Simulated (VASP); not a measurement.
# LaGaO3 in VASP: one cell, several levels of theory

What does VASP give for LaGaO3, cubic perovskite, under +1.5 % biaxial strain in x and y, free along z, the cell held fixed? Runs: PBE, r2SCAN. The results are then set beside those of the unnamed code for the same cell. This is a trial cell built on a prototype, not taken from a measured structure, and it needn't be the compound's ground state.

Code: VASP 6.6.1. PAW datasets, plane waves. These are computed values for a spin-unpolarised cell that may be hypothetical; none is a measurement.

## Step 1: The cell

The cell comes from an earlier relaxation with r2SCAN in another program, then strained, with the atoms relaxed again.

The symmetry is P4/mmm (No. 123, tetragonal); a = 3.936 Å, c = 3.836 Å in the conventional setting, 11.89 Å³ an atom. Near La stand 12 O at 2.75–2.78 Å; near Ga stand 6 O at 1.92–1.97 Å; near O stand 2 Ga at 1.92 Å and 4 La at 2.78 Å; near O stand 2 Ga at 1.97 Å and 4 La at 2.75 Å.

The structure in full:

```cif
data_structure
_symmetry_space_group_name_H-M 'P 1'
_symmetry_Int_Tables_number 1
_cell_length_a 3.9363
_cell_length_b 3.9363
_cell_length_c 3.8364
_cell_angle_alpha 90.000
_cell_angle_beta 90.000
_cell_angle_gamma 90.000
_cell_volume 59.44
loop_
_atom_site_label
_atom_site_type_symbol
_atom_site_fract_x
_atom_site_fract_y
_atom_site_fract_z
_atom_site_occupancy
La1 La 0.00000 0.00000 0.00000 1
Ga1 Ga 0.50000 0.50000 0.50000 1
O1 O 0.50000 0.50000 0.00000 1
O2 O 0.50000 0.00000 0.50000 1
O3 O 0.00000 0.50000 0.50000 1
```

## Step 2: Single point with PBE

INCAR

```
ENCUT = 520.000000
SIGMA = 0.020000
EDIFF = 1.00e-07
GGA = PE
PREC = Accurate
IBRION = -1
ISIF = 2
ISMEAR = -1
NBANDS = 29
NELM = 120
NSW = 0
LASPH = .TRUE.
LCHARG = .FALSE.
LWAVE = .FALSE.
LREAL = .FALSE.
```

KPOINTS

```
KPOINTS created by Atomic Simulation Environment
0
Gamma
6 6 6
0 0 0
```

KPOINTS_OPT

```
special points
4
Reciprocal
0.0000000000 0.0000000000 0.0000000000 1
0.0000000000 0.5000000000 0.0000000000 1
0.5000000000 0.5000000000 0.0000000000 1
0.5000000000 0.5000000000 0.5000000000 1
```

POSCAR

```
La Ga O
 1.0000000000000000
     3.9363241814999999    0.0000000000000000    0.0000000000000000
     0.0000000000000000    3.9363241814999999    0.0000000000000000
     0.0000000000000000    0.0000000000000000    3.8363505597000001
 La  Ga  O
   1   1   3
Cartesian
  0.0000000000000000  0.0000000000000000  0.0000000000000000
  1.9681620907499997  1.9681620907499997  1.9181752798500000
  1.9681620907499997  1.9681620907499997  0.0000000000000000
  1.9681620907499997  0.0000000000000000  1.9181752798500000
  0.0000000000000000  1.9681620907499997  1.9181752798500000
```

The run uses the recommended PBE PAW datasets (42 valence electrons a neutral cell).

Run with:

```bash
> mpirun -np 1 vasp_std
```

Printed to the terminal (iteration lines stand in OSZICAR):

```text
POSCAR found type information on POSCAR LaGaO
 POSCAR found :  3 types and       5 ions
 LDA part: xc-table for (Slater+PW92), standard interpolation
 POSCAR, INCAR and KPOINTS ok, starting setup
 FFT: planning ... GRIDC
 FFT: planning ... GRID_SOFT
 FFT: planning ... GRID
 WAVECAR not read
 entering main loop
 Start KPOINTS_OPT (optional k-point list driver)
k-point batch [1-4\4]
```

OSZICAR:

```text
N       E                     dE             d eps       ncg     rms          rms(c)
DAV:   1     0.406676306073E+03    0.40668E+03   -0.18730E+04  2713   0.253E+03
DAV:   2     0.482057079649E+02   -0.35847E+03   -0.31431E+03  2584   0.435E+02
DAV:   3    -0.348356826547E+02   -0.83041E+02   -0.77414E+02  3113   0.194E+02
DAV:   4    -0.399895477111E+02   -0.51539E+01   -0.51390E+01  3828   0.514E+01
DAV:   5    -0.401928234475E+02   -0.20328E+00   -0.20311E+00  3711   0.787E+00    0.126E+01
DAV:   6    -0.356566596071E+02    0.45362E+01   -0.30189E+01  3931   0.471E+01    0.463E+00
DAV:   7    -0.356944743490E+02   -0.37815E-01   -0.19143E+00  3480   0.102E+01    0.243E+00
DAV:   8    -0.356852798785E+02    0.91945E-02   -0.26623E-01  3795   0.394E+00    0.595E-01
DAV:   9    -0.356791112146E+02    0.61687E-02   -0.59886E-02  4252   0.234E+00    0.127E-01
DAV:  10    -0.356794772036E+02   -0.36599E-03   -0.39742E-03  3400   0.479E-01    0.557E-02
DAV:  11    -0.356796111025E+02   -0.13390E-03   -0.39030E-04  4102   0.206E-01    0.162E-02
DAV:  12    -0.356796074572E+02    0.36453E-05   -0.57015E-05  4134   0.923E-02    0.589E-03
DAV:  13    -0.356796087546E+02   -0.12974E-05   -0.99793E-06  4099   0.349E-02    0.414E-03
DAV:  14    -0.356796084985E+02    0.25610E-06   -0.29548E-06  3811   0.126E-02    0.244E-03
DAV:  15    -0.356796083971E+02    0.10140E-06   -0.50064E-07  3176   0.563E-03    0.119E-03
DAV:  16    -0.356796082892E+02    0.10786E-06   -0.15737E-07  2256   0.391E-03    0.288E-04
DAV:  17    -0.356796083346E+02   -0.45416E-07   -0.12478E-07  2019   0.289E-03
   1 F= -.35679608E+02 E0= -.35679608E+02  d E =-.176249E-10
       N       E                     dE             ncg
DAV:   1     0.371539168464E+04   -0.36819E+04      272
DAV:   2     0.243422386167E+04   -0.12812E+04      258
DAV:   3     0.215899090262E+04   -0.27523E+03      281
DAV:   4     0.212178537094E+04   -0.37206E+02      409
DAV:   5     0.212050067068E+04   -0.12847E+01      334
DAV:   6     0.212042404627E+04   -0.76624E-01      432
DAV:   7     0.212042222444E+04   -0.18218E-02      328
DAV:   8     0.212042209599E+04   -0.12844E-03      432
DAV:   9     0.212042209119E+04   -0.48001E-05      312
DAV:  10     0.212042209039E+04   -0.80196E-06      416
DAV:  11     0.212042209037E+04   -0.24327E-07      224
```

The lines after F= are the extra pass for the points of KPOINTS_OPT, at fixed density; their E is not a total energy.

Parts of OUTCAR:

```text
k-points           NKPTS =     40   k-points in BZ     NKDIM =     40   number of bands    NBANDS=     29

   NELECT =      42.0000    total number of electrons

   dimension x,y,z NGX =    30 NGY =   30 NGZ =   30
   dimension x,y,z NGXF=    60 NGYF=   60 NGZF=   60

  energy-cutoff  :      520.00
  volume of cell :       59.44
      direct lattice vectors                 reciprocal lattice vectors
     3.936324181  0.000000000  0.000000000     0.254044117  0.000000000  0.000000000
     0.000000000  3.936324181  0.000000000     0.000000000  0.254044117  0.000000000
     0.000000000  0.000000000  3.836350560     0.000000000  0.000000000  0.260664396

 k-points in reciprocal lattice and weights: KPOINTS created by Atomic Simulation Env
   0.00000000  0.00000000  0.00000000       0.005
   0.16666667  0.00000000  0.00000000       0.019
   0.33333333  0.00000000  0.00000000       0.019
   0.50000000  0.00000000  0.00000000       0.009
   0.16666667  0.16666667  0.00000000       0.019
   0.33333333  0.16666667  0.00000000       0.037
   0.50000000  0.16666667  0.00000000       0.019
   0.33333333  0.33333333  0.00000000       0.019
[... 32 more k-points ...]

 E-fermi :   7.3514

 k-point     1 :       0.0000    0.0000    0.0000
  band No.  band energies     occupation
      1     -23.9177      2.00000
      2     -11.0898      2.00000
      3      -9.6858      2.00000
      4      -9.6170      2.00000
      5      -7.4532      2.00000
      6      -7.4532      2.00000
      7      -7.4000      2.00000
      8      -5.3259      2.00000
      9      -5.3049      2.00000
     10      -5.3049      2.00000
     11      -4.4474      2.00000
     12      -4.2948      2.00000
     13       2.4356      2.00000
     14       2.4973      2.00000
     15       2.4973      2.00000
     16       5.5858      2.00000
     17       5.5858      2.00000
     18       5.6132      2.00000
     19       6.5929      2.00000
     20       6.6405      2.00000
     21       6.6405      2.00000
     22      10.0858      0.00000
     23      10.4155      0.00000
     24      10.4820      0.00000
     25      11.0269      0.00000
     26      11.2025      0.00000
     27      11.2029      0.00000
     28      11.2368      0.00000
     29      11.3965      0.00000

 k-point     2 :       0.1667    0.0000    0.0000
  band No.  band energies     occupation
      1     -23.9040      2.00000
      2     -11.1427      2.00000
      3      -9.7162      2.00000
      4      -9.6604      2.00000
      5      -7.4317      2.00000
      6      -7.3781      2.00000
      7      -7.2410      2.00000
      8      -5.3249      2.00000
      9      -5.3051      2.00000
     10      -5.3045      2.00000
     11      -4.6569      2.00000
     12      -4.3203      2.00000
     13       2.4169      2.00000
     14       2.4599      2.00000
     15       2.6339      2.00000
     16       5.2700      2.00000
     17       5.4885      2.00000
     18       5.5047      2.00000
     19       6.0722      2.00000
     20       6.4487      2.00000
     21       6.5096      2.00000
     22      10.4537      0.00000
     23      10.6767      0.00000
     24      11.0049      0.00000
     25      11.1641      0.00000
     26      11.1923      0.00000
     27      11.2887      0.00000
     28      11.3316      0.00000
     29      11.3543      0.00000

 k-point     3 :       0.3333    0.0000    0.0000
  band No.  band energies     occupation
      1     -23.8762      2.00000
      2     -11.3054      2.00000
      3      -9.7190      2.00000
      4      -9.6475      2.00000
      5      -7.3883      2.00000
      6      -7.3339      2.00000
      7      -6.8968      2.00000
      8      -5.3217      2.00000
      9      -5.3044      2.00000
     10      -5.3036      2.00000
     11      -5.1318      2.00000
     12      -4.3235      2.00000
     13       2.3479      2.00000
     14       2.3520      2.00000
     15       3.0356      2.00000
     16       4.7567      2.00000
     17       5.0579      2.00000
     18       5.4395      2.00000
     19       5.4410      2.00000
     20       6.0908      2.00000
     21       6.1849      2.00000
     22      10.7528      0.00000
     23      10.9488      0.00000
     24      10.9650      0.00000
     25      11.1115      0.00000
     26      11.1230      0.00000
     27      11.2925      0.00000
     28      11.3185      0.00000
     29      12.0520      0.00000

 k-point     4 :       0.5000    0.0000    0.0000
  band No.  band energies     occupation
      1     -23.8621      2.00000
      2     -11.4050      2.00000
      3      -9.6640      2.00000
      4      -9.6405      2.00000
      5      -7.3665      2.00000
      6      -7.3116      2.00000
      7      -6.7505      2.00000
      8      -5.3795      2.00000
      9      -5.3194      2.00000
     10      -5.3035      2.00000
     11      -5.3032      2.00000
     12      -4.3221      2.00000
     13       2.2822      2.00000
     14       2.2972      2.00000
     15       3.4274      2.00000
     16       4.4099      2.00000
     17       4.5536      2.00000
     18       5.5493      2.00000
     19       5.5995      2.00000
     20       5.7550      2.00000
     21       5.9256      2.00000
     22      10.7865      0.00000
     23      10.9467      0.00000
     24      11.0112      0.00000
     25      11.0955      0.00000
     26      11.1006      0.00000
     27      11.2838      0.00000
     28      11.3119      0.00000
     29      12.5011      0.00000

[... the tables of k-points 5 to 40 left out ...]

  Total        0.1030898      0.1030898      2.0099424      0.0000000      0.0000000      0.0000000
  in kB        2.7786014      2.7786014     54.1744111      0.0000000      0.0000000      0.0000000
  external PRESSURE =      19.9105379 kB  Pullay stress =       0.0000000 kB

 POSITION                                       TOTAL-FORCE (eV/Angst)
 -----------------------------------------------------------------------------------
      0.00000      0.00000      0.00000         0.000000      0.000000      0.000000
      1.96816      1.96816      1.91818         0.000000      0.000000      0.000000
      1.96816      1.96816      0.00000         0.000000      0.000000      0.000000
      1.96816      0.00000      1.91818         0.000000      0.000000      0.000000
      0.00000      1.96816      1.91818         0.000000      0.000000      0.000000
 -----------------------------------------------------------------------------------
    total drift:                                0.000000      0.000000     -0.000000

  FREE ENERGIE OF THE ION-ELECTRON SYSTEM (eV)
  ---------------------------------------------------
  free  energy   TOTEN  =       -35.6796083346 eV

  energy  without entropy=      -35.6796083346  energy(sigma->0) =      -35.67960833
```

Hardware: 1 MPI rank of Intel Xeon Platinum 8488C, shared host.

The levels at the points of KPOINTS_OPT are read from vasprun.xml.

Near the gap, in eV above the top of the last filled band v; c is the band after it:

```csv
point,v−1,v,c,c+1
Γ,-0.29,-0.29,3.16,3.49
X,-1.17,-1.00,3.86,4.02
M,-0.21,-0.20,3.86,3.86
R,0.00,0.00,3.96,4.01
```

The PBE gap is 3.16 eV and indirect (R to Γ), with 3.45 eV as the least direct one. The pressure is 1.99 GPa; the forces vanish within 0.01 eV/Å.

[end of part 1 of 2]

Wall times with 5 atoms in the input: PBE single point, 97 s; r2SCAN single point, 4.7 min. They ran on one MPI rank of Intel Xeon Platinum 8488C. This isn't a like-for-like benchmark. The machines were shared with other jobs.
